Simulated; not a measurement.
**Stability checks on a candidate for BeH2**

The cell was found from a structure generator's guess, not taken from experiment.

Level of theory: DFT PBE, scalar-relativistic, plane waves, PAW. Cutoff 420 eV, Γ-centred 6×6×6 mesh (12-atom cell), Gaussian smearing of 0.02 eV, no spin polarisation.

```xyz
12
Lattice="3.2391 -3.1453 0.0000 3.2391 3.1453 0.0000 -3.2328 0.0000 4.7232" Properties=species:S:1:pos:R:3 pbc="T T T"
Be    1.8125    1.9052    1.1889
Be   -1.0621    1.2224    3.5196
Be    1.4330    1.9052    3.5343
Be    4.3075    1.2224    1.2036
H     1.3172   -1.8268    4.6850
H     1.6227    1.0601    2.3616
H     4.0454   -0.1767    1.3280
H     3.2103    2.1692    1.1427
H    -0.8000   -0.1767    3.3952
H     0.0351    2.1692    3.5805
H     1.6227   -1.3136    2.3616
H     1.9283   -1.8268    0.0382
```

Formation energies are uncorrected and refer to the elements' standard structures at the same level (H₂ as a molecule).

Question: These tests were run: energy against the elements; phonons on a 2×2×2 q mesh. What do they show?

Answer:

```json
{"test": "energy against the elements", "result": "+0.002 eV/atom"}
{"test": "phonons on a 2×2×2 q mesh", "result": "imaginary modes down to 59i cm⁻¹"}
```

It fails one test: phonons on a 2×2×2 q mesh. So it isn't even a local minimum. Undecided within the accuracy: energy against the elements.

With hydrogen, zero-point motion can shift formation energies by some tens of meV/atom. The run for the phonons used a 6×6×6 k mesh. Another cell of BeH2 relaxed alike, in I-43m, lies 45 meV/atom lower, so this cell isn't the stable form at this level.

Wall-clock times, where recorded: PBE single point (12 atoms), 2.8 s; PBE cell relaxation (2 runs, 12 to 18 atoms), 17 to 40 s each; PBE phonon run, 24 min. They ran on one thread of Arm Neoverse V1 or Arm Neoverse V2. Launch command: `dft run input.yaml --threads 1 --pin off --max-ram 2560MiB --backend cpu --events-out ev --progress --plain --runs-dir out`. Each time covers all that its run computed. The hosts were shared, and the program was a development build.
